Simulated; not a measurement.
# AlGaAs2 (zincblende [001] superlattice): the gap up the ladder of methods

Wanted: a ladder of band gaps for AlGaAs2 (zincblende [001] superlattice), from density functionals to G0W0.

Program: an electronic-structure code. Level of theory: density functionals, hybrids and G0W0, plane waves, PAW. Results are calculated unless marked as measured.

## (1) Starting point

The cell holds 12 atoms: 3 Ga, 6 As and 3 Al. Cell: a = 4.012 Å, b = 4.012 Å, c = 16.964 Å, α = 90.0°, β = 90.0°, γ = 90.0°. It derives from GaAs. Regions: GaAs, 6 atoms (3 Ga and 3 As); AlAs, 6 atoms (3 Al and 3 As). The structure's axis is c.

The structure was relaxed with PBEsol. The runs that relaxed it are not among those shown. The default PAW set here is soft_2. Its files were made with PBE.

## (2) PBEsol on the 6×6×2 mesh

Levels along a band path and on the mesh show where this functional puts the band edges.

This step: DFT, PBEsol, plane waves, PAW.

Input file input.yaml:

```yaml
crystal:
  lattice:
    - [4.0118683384, 0.0, 0.0]
    - [0.0, 4.0119111164, 0.0]
    - [0.0, 0.0, 16.9637748046]
  atoms:
    - { symbol: Ga, position: [0.0, 0.0, 0.0419003233] }
    - { symbol: As, position: [0.5, 0.0, 0.1250116697] }
    - { symbol: Ga, position: [0.5, 0.5, 0.2080744508] }
    - { symbol: As, position: [0.0, 0.5, 0.2911371925] }
    - { symbol: Ga, position: [0.0, 0.0, 0.3742439539] }
    - { symbol: As, position: [0.5, 0.0, 0.4576296887] }
    - { symbol: Al, position: [0.5, 0.5, 0.5409360475] }
    - { symbol: As, position: [0.0, 0.5, 0.6244841779] }
    - { symbol: Al, position: [0.0, 0.0, 0.7080708943] }
    - { symbol: As, position: [0.5, 0.0, 0.7916585459] }
    - { symbol: Al, position: [0.5, 0.5, 0.8752045984] }
    - { symbol: As, position: [0.0, 0.5, 0.9585108917] }
kpoints:
  mp_grid: { grid: [6, 6, 2] }
  band_path:
    path:
      - [[0.0, 0.0, 0.0], [0.5, 0.0, 0.0], [0.5, 0.5, 0.0], [0.0, 0.5, 0.0], [0.0, 0.0, 0.0], [0.0, 0.0, 0.5], [0.5, 0.0, 0.5], [0.5, 0.5, 0.5], [0.0, 0.5, 0.5], [0.0, 0.0, 0.5]]
      - [[0.5, 0.0, 0.0], [0.5, 0.0, 0.5]]
      - [[0.0, 0.5, 0.0], [0.0, 0.5, 0.5]]
      - [[0.5, 0.5, 0.0], [0.5, 0.5, 0.5]]
    npoints: 10
hamiltonian:
  xc: pbesol
scf:
  occupations: { method: fermi_dirac, width: 0.02 }
  n_extra_bands: 8
output:
  eigenvalues: true
  forces: true
  stress: true
  write_density: true
  write_potential: true
  elf: true
  volumetric_format: npy
```

Command:

```
> dft run input.yaml --threads 3 --pin off --max-ram 92160MiB --backend cuda --events-out ev --progress --plain --runs-dir out --devices 1 --max-vram 13GiB  # rebuilt from the run's record
```

Numbers of over 12 decimals in the logs are rounded to 6 here.

The log of the run:

```text
Warning: 4 symmetry operations that the atoms keep within the bar at which the run's group was sought (crystal.symmetry.tolerance 1.0e-5, or twice it) were not taken beside the 4 unitary ones that the detection took (of a slab, those that keep its plane). If the more symmetric cell is meant, write the vectors of crystal.lattice to more decimals, or, with the positions in fractional coordinates, give it by lengths and [...]
scf.n_extra_bands = 8 over 69 filled bands (N_el = 138.0): the run solves 77 bands
GPUs: using 1 of 1 available (devices: 1).
Engine: dft, x86_64-unknown-linux-gnu
Pseudopotentials: kind: paw
Pseudopotential: Ga, paw, valence charge 13, recommended cutoff 420 eV (normal), Ga.paw
Pseudopotential: As, paw, valence charge 15, recommended cutoff 420 eV (normal), As.paw
Pseudopotential: Al, paw, valence charge 3, recommended cutoff 420 eV (normal), Al.paw
Functional definition: PBEsol
  exchange = pbesol_x
  correlation = pbesol_c
device memory: the entry about to start is reckoned to put 6.1 GiB on a device that reports 59.0 GiB free (of which the cap on the GPU budget leaves the run 13.0 GiB)
GPU FFT provider: cuFFT
GPU libraries: cuBLAS 13.8.2, cuFFT 12.4.0, cuSOLVER 12.3.4
Crystal: 12 atoms, lattice volume = 273.036 Å³
Basis set: ecut = 420 eV, 5297 PW (Γ), exchange–correlation on 54×54×240 points (8 copies of the dense FFT grid, shifted against one another)
Bands: 77, of which v1, the nominal top of the filled ones, is band 69 counted from 1 (68 counted from 0)
Symmetry: 4 space group operations
Space group: Pmm2 (ITA 25), of the structure as read, at distance tolerance 6.5e-5 Å
k-points: 32 of 72
Non-local potential: Ga, projectors of the file, l = 0: 2, l = 1: 2, l = 2: 3, l = 3: 1
Non-local potential: As, projectors of the file, l = 0: 2, l = 1: 2, l = 2: 3, l = 3: 1
Non-local potential: Al, projectors of the file, l = 0: 2, l = 1: 2, l = 2: 1
PAW form: soft (Blöchl's): semilocal exchange-correlation on the pseudo side does not see the compensation charge
PAW frozen core: Ga, regenerated for the run's functional, and the local potential with it (the file was generated under x = pbe(κ = 0.804, μ = 0.219515), c = pbe(β = 0.066725))
PAW frozen core: As, regenerated for the run's functional, and the local potential with it (the file was generated under x = pbe(κ = 0.804, μ = 0.219515), c = pbe(β = 0.066725))
PAW frozen core: Al, regenerated for the run's functional, and the local potential with it (the file was generated under x = pbe(κ = 0.804, μ = 0.219515), c = pbe(β = 0.066725))
PAW one-centre angular grid: Ga, 590 points (default); XC on 64 Gauss nodes
PAW one-centre angular grid: As, 590 points (default); XC on 64 Gauss nodes
PAW one-centre angular grid: Al, 110 points (default); XC on 64 Gauss nodes
Initial density: superposition of atomic densities (neutral atoms: chi_scale 0, normalization atom), corrected by the library's trained network
Initial wavefunctions: pseudopotential atomic-orbital guess
GPU buffer pool allocated for 87480 grid points (all kernels)
GPU transforms: local potential and band sums: pruned to the plane-wave sphere, on 27×27×120
Functional: x = pbesol(κ = 0.804, μ = 0.123457), c = pbesol(β = 0.046)
SCF iter   1: F=—  HF=-41685.868361 eV  |F-HF|=—  |Δ(HF+E_count)|=         —  Δρ=2.90e-3  dr2=3.95e-2  ethr=1.77e-3  ⟨swp⟩=6.4  Hψ=9303  notcnv=0
preconditioner: auto → Resta (q_TF=auto, 2.435 Å⁻¹)  ε∞=4.0  [insulator: Δε(μ)=1.053 eV  Ē_g=11.554 eV  σ=0.020 eV  W_gap=1.00  n_scr=76 (ndim 8)  ℏωp=19.8 eV  f_vac=0.038  D(μ)=0.00/eV (n_scr^D=0)  ε∞_Penn≈4.0]
SCF iter   2: F=—  HF=-41685.854040 eV  |F-HF|=—  |Δ(HF+E_count)|=   1.43e-2  Δρ=1.62e-3  dr2=1.16e-2  ethr=2.86e-5  ⟨swp⟩=2.9  Hψ=5160  notcnv=0  defer=85
SCF iter   3: F=—  HF=-41685.852796 eV  |F-HF|=—  |Δ(HF+E_count)|=   1.24e-3  Δρ=5.25e-4  dr2=1.26e-3  ethr=8.39e-6  ⟨swp⟩=2.0  Hψ=3426  notcnv=0  defer=85
SCF iter   4: F=—  HF=-41685.853064 eV  |F-HF|=—  |Δ(HF+E_count)|=   2.68e-4  Δρ=2.08e-4  dr2=1.76e-4  ethr=9.15e-7  ⟨swp⟩=2.0  Hψ=4587  notcnv=0  defer=85
SCF iter   5: F=—  HF=-41685.852567 eV  |F-HF|=—  |Δ(HF+E_count)|=   4.97e-4  Δρ=1.20e-4  dr2=3.33e-5  ethr=1.27e-7  ⟨swp⟩=2.0  Hψ=3627  notcnv=0  defer=85
SCF iter   6: F=—  HF=-41685.853219 eV  |F-HF|=—  |Δ(HF+E_count)|=   6.52e-4  Δρ=2.47e-5  dr2=3.47e-6  ethr=2.41e-8  ⟨swp⟩=2.0  Hψ=3627  notcnv=0  defer=85
SCF iter   7: F=—  HF=-41685.853221 eV  |F-HF|=—  |Δ(HF+E_count)|=   1.64e-6  Δρ=8.64e-6  dr2=6.68e-7  ethr=2.51e-9  ⟨swp⟩=2.0  Hψ=4587  notcnv=0  defer=85
SCF iter   8: F=-41685.853221 eV  HF=-41685.853221 eV  |F-HF|=1.16e-8  |Δ(HF+E_count)|=   2.14e-7  Δρ=2.97e-6  dr2=1.85e-8  ethr=7.25e-11  ⟨swp⟩=10.4  Hψ=17215  notcnv=0
SCF 1 converged in 8 iterations: F = -41685.853221 eV  dr2 = 1.85e-8
[...]
device memory: the entry about to start is reckoned to put 5.1 GiB on a device that reports 55.4 GiB free (of which the cap on the GPU budget leaves the run 13.0 GiB)
NSCF: frozen V_eff on 124 k-points
SCF converged after 8 iterations
Free energy (F): -41685.853221 eV
Harris-Foulkes:  -41685.853221 eV  (|F-HF|=1.16e-8)
Internal energy: -41685.853221 eV  (E = F + TS)
E sigma→0 (E₀):  -41685.853221 eV
Fermi energy:    7.660012 eV
--- Per-component energies (eV) ---
  E_band       = -1781.943731
  E_kinetic    = 1037.666652
  E_local      = -22206.823260  (includes V_loc(G=0)·N_el)
  E_nonlocal   = -2699.509811
  E_hartree    = 11343.087314
  E_xc         = -795.316019
  E_vxc        = -736.850762  (∫ρ·V_xc dr)
  E_paw        = -17973.391869  (= ΣΔE_a)
  E_vpaw       = 137.407189  (= ΣTr[D̂ρ^β])
  E_aug_tail   = -0.000376  (compensation charges beyond the density's cutoff)
  E_ewald      = -10400.010774
  E_core_change = 8.444923  (= ΣΔE_core)
  E_smearing   = -0.000000  (= −TS)
  E_closure    = -0.000000  (closes the sum)
  Σ components = -41685.853221   (vs F -41685.853221, Δ=0.00e0)
--- Forces (eV/Å), atoms counted from 1 ---
  atom   1  Ga     0.00000000     0.00000000     0.00032386
  atom   2  As     0.00000000    -0.00000000    -0.00028252
  atom   3  Ga     0.00000000    -0.00000000    -0.00014629
  atom   4  As     0.00000000    -0.00000000    -0.00003608
  atom   5  Ga     0.00000000    -0.00000000    -0.00040458
  atom   6  As     0.00000000    -0.00000000    -0.00101406
  atom   7  Al     0.00000000    -0.00000000    -0.00059645
  atom   8  As     0.00000000     0.00000000     0.00014287
  atom   9  Al     0.00000000    -0.00000000    -0.00002088
  atom  10  As     0.00000000    -0.00000000    -0.00025285
  atom  11  Al     0.00000000     0.00000000     0.00067116
  atom  12  As     0.00000000     0.00000000     0.00161562
  max |Σ_I F_I| component: 2.07e-7 eV/Å
--- Stress (GPa, compression-positive) ---
       -0.002700       0.000000      -0.000000
        0.000000      -0.004038      -0.000000
       -0.000000      -0.000000      -0.006312
  P = ⅓ Tr σ = -0.0043 GPa (-0.043 kbar)
--- Band table (eV; the first three rows and the last of 32) ---
  k-point 0: bands = [... 65 lower, 6.1983, 7.1068, 7.1174, 7.1175, 8.1832, 8.3773, 8.7490, 8.8414, ... 4 higher]
  k-point 1: bands = [... 65 lower, 6.6715, 6.6715, 6.9397, 6.9397, 8.3449, 8.6668, 8.9627, 9.0733, ... 4 higher]
  k-point 2: bands = [... 65 lower, 6.2934, 6.3705, 6.5684, 7.0279, 8.8039, 9.2037, 9.3077, 9.3469, ... 4 higher]
  k-point 31: bands = [... 65 lower, 4.4660, 4.4661, 4.4915, 4.4916, 8.8025, 8.8025, 9.1223, 9.1223, ... 4 higher]
```

Wall time 17 s (1 × NVIDIA H100 80GB HBM3 (shared by 6 runs) with 3 threads of AMD EPYC 7R13 (Zen 3), shared host); peak memory 1.2 GiB; 25 s of CPU time.

Numbers from this step:

| Property | Result |
| --- | --- |
| pressure | -0.004350 GPa |
| filled bands | 69 |
| gap | 1.066 eV |
| valence top at | Γ |
| conduction bottom at | Γ |
| least direct gap | 1.066 eV |

Over mesh and path the gap is 1.066 eV, direct, at k = Γ. The program's warnings for this run: near symmetry operations not taken.

## (3) PBEsol+SOC on the 6×6×2 mesh

This run has two-component orbitals with spin-orbit coupling.

This step: DFT, PBEsol with spin-orbit coupling, plane waves, PAW.

input.yaml, the sections that differ from step 2:

```yaml
kpoints:
  mp_grid: { grid: [6, 6, 2] }
  band_path:
    path:
      - [0.0, 0.0, 0.0]
      - [0.5, 0.0, 0.0]
      - [0.5, 0.5, 0.0]
      - [0.0, 0.5, 0.0]
      - [0.0, 0.0, 0.5]
      - [0.5, 0.0, 0.5]
      - [0.5, 0.5, 0.5]
      - [0.0, 0.5, 0.5]
    npoints: 1
scf:
  occupations: { method: fermi_dirac, width: 0.02 }
  n_extra_bands: 16
magnetization:
  noncollinear: true
  spin_orbit: true
output:
  eigenvalues: true
  forces: true
  stress: true
# crystal, hamiltonian: as in step 2
```

The log of the run:

```text
[...]
GPUs: using 1 of 1 available (devices: 1).
[...]
non-collinear run that drives no moment, with spin-orbit: no starting moment large enough to seed its density (crystal.atoms[].spin), no starting occupations that ask for one, no magnetisation constraint and no magnetic field, so the semilocal B_xc is pinned to zero
[...]
GPU FFT provider: cuFFT
GPU libraries: cuBLAS 13.8.2, cuFFT 12.4.0, cuSOLVER 12.3.4
Crystal: 12 atoms, lattice volume = 273.036 Å³
Basis set: ecut = 420 eV, 5297 PW (Γ), exchange–correlation on 54×54×240 points (8 copies of the dense FFT grid, shifted against one another)
Bands: 154, of which v1, the nominal top of the filled ones, is band 138 counted from 1 (137 counted from 0)
Symmetry: 4 space group operations + 4 with time reversal
[...]
k-points: 32 of 72
[...]
atom   8  As     0.00000000     0.00000000     0.00010748
  atom   9  Al     0.00000000    -0.00000000    -0.00002020
  atom  10  As     0.00000000    -0.00000000    -0.00021820
  atom  11  Al     0.00000000     0.00000000     0.00069857
  atom  12  As     0.00000000     0.00000000     0.00207175
  max |Σ_I F_I| component: 2.05e-7 eV/Å
--- Stress (GPa, compression-positive) ---
       -0.008124       0.000000      -0.000000
        0.000000      -0.009460      -0.000000
       -0.000000      -0.000000      -0.010864
  P = ⅓ Tr σ = -0.0095 GPa (-0.095 kbar)
--- Band table (eV; the first three rows and the last of 32) ---
  k-point 0: bands = [... 134 lower, 7.2137, 7.2137, 7.2217, 7.2217, 8.1850, 8.1850, 8.3770, 8.3770, ... 12 higher]
  k-point 1: bands = [... 134 lower, 6.8631, 6.8631, 7.0352, 7.0352, 8.3447, 8.3447, 8.6669, 8.6669, ... 12 higher]
  k-point 2: bands = [... 134 lower, 6.5499, 6.5698, 7.0435, 7.0475, 8.7995, 8.8075, 9.1987, 9.2094, ... 12 higher]
  k-point 31: bands = [... 134 lower, 4.5146, 4.5146, 4.5335, 4.5335, 8.8004, 8.8004, 8.8022, 8.8022, ... 12 higher]
[key lines of the parts left out:]
SCF converged after 10 iterations
Magnetization: |M| = 0.0000 μB,  M = (+0.0000, +0.0000, +0.0000) μB
Free energy (F): -41686.812058 eV
Fermi energy:    7.708472 eV
```

Run time: 16 s. Hardware: 1 × NVIDIA H100 80GB HBM3 (shared by 6 runs) with 3 threads; peak memory 1.3 GiB; 32 s of CPU time.

Numbers from this step:

```
pressure             : -0.009483 GPa
gap                  : 0.9633 eV
valence top at       : Γ
conduction bottom at : Γ
least direct gap     : 0.9633 eV
```

Over mesh and listed points the gap is 0.963 eV, direct, at k = Γ. PBEsol+SOC against PBEsol: 0.963 − 1.066 = −0.103 eV, with the same mesh, set of files (read in its fully relativistic form for the spin-orbit run) and cutoff, and both edges at the same k points. The spin-orbit run sees mesh and listed points alone, so its gap is an upper bound: the coupling can move an edge off these points, the more so as this crystal has no centre of inversion, and the change over the zone, its sign included where it is small, is not known. The program's warnings for this run: near symmetry operations not taken.

## (4) HSE06 on the 4×4×2 mesh

HSE06 mixes in a quarter of exact exchange at short range.

This step: DFT, HSE06, plane waves, PAW.

Edit input.yaml of step 3 so:

```diff
@@ -19,3 +19,3 @@
 kpoints:
-  mp_grid: { grid: [6, 6, 2] }
+  mp_grid: { grid: [4, 4, 2] }
   band_path:
@@ -32,12 +32,7 @@
 hamiltonian:
-  xc: pbesol
+  xc: hse06
 scf:
-  occupations: { method: fermi_dirac, width: 0.02 }
-  n_extra_bands: 16
-magnetization:
-  noncollinear: true
-  spin_orbit: true
+  occupations: { method: fixed }
+  n_extra_bands: 8
 output:
   eigenvalues: true
-  forces: true
-  stress: true
```

The log of the run:

```text
[...]
GPUs: using 1 of 1 available (devices: 1).
[...]
davidson cushion auto → on  (no smearing: the cushion is to keep the highest requested band from converging to the state above it; pin scf.eigensolver.cushion to override)
[...]
GPU FFT provider: cuFFT
GPU libraries: cuBLAS 13.8.2, cuFFT 12.4.0, cuSOLVER 12.3.4
Crystal: 12 atoms, lattice volume = 273.036 Å³
Basis set: ecut = 420 eV, 5297 PW (Γ)
[...]
E sigma→0 (E₀):  -42113.549903 eV
Fermi energy:    6.821660 eV
[...]
--- Band table (eV; the first three rows and the last of 18) ---
  k-point 0: bands = [... 65 lower, 5.8265, 6.8071, 6.8072, 6.8217, 8.8051, 8.8395, 9.2084, 9.2870, ... 4 higher]
  k-point 1: bands = [... 65 lower, 6.3311, 6.3312, 6.6258, 6.6259, 8.7806, 9.0977, 9.5146, 9.5568, ... 4 higher]
  k-point 2: bands = [... 65 lower, 5.9216, 6.0901, 6.1076, 6.5648, 9.5135, 9.5793, 9.6088, 10.0716, ... 4 higher]
  k-point 17: bands = [... 65 lower, 3.9683, 3.9684, 3.9801, 3.9802, 9.2348, 9.2348, 9.5592, 9.5592, ... 4 higher]
[key lines of the parts left out:]
Free energy (F): -42113.549903 eV
```

It took 80 s on 1 × NVIDIA H100 80GB HBM3 (shared by 6 runs) with 3 threads; peak memory 1.8 GiB.

Numbers from this step:

* gap: 1.959 eV
* valence top at: Γ
* conduction bottom at: Z
* least direct gap: 1.983 eV
* exact-exchange fraction: 0.25

Over mesh and listed points the gap is 1.959 eV, from k = Γ to k = (0.000, 0.000, 0.500). The least direct gap found is 1.983 eV, at k = Γ. HSE06 against PBEsol: 1.959 − 1.066 = +0.893 eV. The runs also differ in mesh (6×6×2 and 4×4×2), and the conduction bottom lies at another k point, so how much of this comes from the functional alone is not known. The program's warnings for this run: near symmetry operations not taken.

[end of part 1 of 2]

[Paths, hosts, dates, memory and timing lines, banners, echoed tables and standing remarks are left out of the program output.]

[Logs are printed without paths, hosts, clocks, repeated set-up lines and the standing remarks that a program may print on its own settings, such as how far it seeks lower states.]

[Runs of the session that timed out or met a known fault of the program may be left out.]

[Cells called generated may have been cut or substituted from an entry of the Crystallography Open Database or the Materials Project.]

[Hosts, paths, dates, database ids (printed as entryN), source tags and the programs' standing remarks are cut or masked in the printed files.]

[Where an RPA ε∞ is given, it is that of the G0W0 mesh and is not shown converged in it. Names of k-points follow the symmetry that the program found, which can be lower than the space group named. Band edges on a path are those of the sampled points; other points can move an edge, and change direct to indirect where valleys lie close.]

[Hybrid gaps are those of their k-mesh and are not shown converged in it.]
